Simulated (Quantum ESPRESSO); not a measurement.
TiAs, 2 atoms in the cell. The typed cell holds 2 atoms: a = 3.039 Å, b = 3.039 Å, c = 3.542 Å, α = 90.00°, β = 90.00°, γ = 106.09°. The cell was built by a generator and needn't be a form met in nature. The cell isn't the ideal one: atoms moved at random, drawn with an rms of 0.05 Å.

```yaml
Program: Quantum ESPRESSO 7.5
Task: single point
Functional: PBE
Potentials_or_basis: SSSP 1.3 efficiency PBE
Cutoff: 748 eV
Density_cutoff: 5987 eV
k_mesh: 9 × 9 × 8
Occupations: fermi-dirac, width 0.05 eV
Spin: no spin polarisation
Mixing_beta: 0.5
Most_SCF_iterations: 120
SCF_threshold: 4e-10 Ry
```

Potentials or basis: SSSP 1.3 efficiency PBE.

Launch:

```sh
$ OMP_NUM_THREADS=1 pw.x -in pw.in > pw.out
```

Hardware: 1 thread of Arm Neoverse V1, on a shared host.

Question: How long does it take, and how much memory?

Answer: It took 90 s on 1 thread of Arm Neoverse V1 (shared host), peak memory 0.26 GiB. Counts: scf iterations 9, k pools 1, bands 15, k points 325, g dense 33045.
